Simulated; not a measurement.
Energy ranking of Zn2B3 structures

All numbers below come from DFT PBE, scalar-relativistic, plane waves, PAW. All cells share a 420 eV cutoff and Γ-centred k meshes spaced at most about 0.3 Å⁻¹ (about 0.25 or finer for metals, 2π included). No spin polarisation.

Formation energies are uncorrected and refer to the elements' standard structures at the same level.

These are static total energies at zero pressure. Only the structures computed here compete, so a lower one can exist. The k mesh leaves some 4 meV/atom of noise in the energy of each metallic cell.

Invented guesses were relaxed alike, and ends that match in structure were merged. ΔE counts from the first row. Coordination counts B atoms around Zn (those within 1.25 times the shortest such distance or 1.15 times the sum of covalent radii; a plus sign parts nearer from farther groups; the shortest distance is added where it is long for a bond).

```
#                                        reached from  type and space group  atoms  Å³/atom     coordination  ΔE (meV/atom)  gap on mesh (eV)
1  a relaxed cell, shaken at random and relaxed again         C2/m (No. 12)      5     10.8  Zn 6 from 2.5 Å              0              0.00
2                                   K2Au3 type (Immm)         Immm (No. 71)      5     10.8  Zn 6 from 2.5 Å              3              0.00
3                                         random cell        R-3m (No. 166)      5     11.0  Zn 6 from 2.5 Å            131              0.00
4                                         random cell         Pmmn (No. 59)     10     11.5         Zn 1+4+2            169              0.00
5                     A-type sesquioxide type (P-3m1)       P-3m1 (No. 164)      5     10.7           Zn 4+3            339              0.00
6                                    Ni3S2 type (R32)         R32 (No. 155)      5     11.5           Zn 3+3            436              0.00
```

The first two are tied within the noise. The first: Space group C2/m (No. 12), monoclinic, a = 11.058 Å, b = 3.459 Å, c = 2.886 Å, β = 102.1°. Zn has 6 B at 2.48–2.56 Å and 6 Zn at 2.72–2.89 Å; around B on a site of symmetry 2/m lie 4 B at 1.69 Å and 4 Zn at 2.56 Å; B on a site of symmetry 2 is surrounded by 4 B at 1.69–1.76 Å and 4 Zn at 2.48–2.56 Å. Its energy over the elements is +0.27 eV/atom. It can't be a ground state, since the elements alone are lower. An observed structure of this formula, if there is one, may be missing.

```
Zn B
1.0
     5.52880   -1.72951    0.00000
     5.52880    1.72951    0.00000
    -0.60416    0.00000    2.82216
Zn B
2 3
Direct
  0.67382 0.67382 0.66475
  0.32618 0.32618 0.33525
  0.00000 0.00000 0.50000
  0.74501 0.25499 0.00000
  0.25499 0.74501 0.00000
```

The second: Space group Immm (No. 71), orthorhombic, a = 2.885 Å, b = 3.455 Å, c = 10.837 Å. Zn is surrounded by 6 B at 2.52–2.55 Å and 6 Zn at 2.79–2.89 Å; around B on a site of symmetry mmm lie 4 B at 1.69 Å and 4 Zn at 2.55 Å; B on a site of symmetry m2m has 4 B at 1.69–1.77 Å and 4 Zn at 2.52 Å. Counting B atoms around Zn, the first and the second both have Zn 6 from 2.5 Å. The first and the second both hold B–B nets. The first is the arrangement of the second in a distorted form. Cells relaxed within their symmetry can be saddle points.

```yaml
crystal:
  lattice:
    - [-1.44263, 1.72754, 5.41838]
    - [1.44263, -1.72754, 5.41838]
    - [1.44263, 1.72754, -5.41838]
  atoms:
    - { symbol: Zn, position: [0.67368, 0.17368, 0.50000] }
    - { symbol: Zn, position: [0.32632, 0.82632, 0.50000] }
    - { symbol: B, position: [0.00000, 0.00000, 0.00000] }
    - { symbol: B, position: [0.25563, 0.50000, 0.75563] }
    - { symbol: B, position: [0.74437, 0.50000, 0.24437] }
```
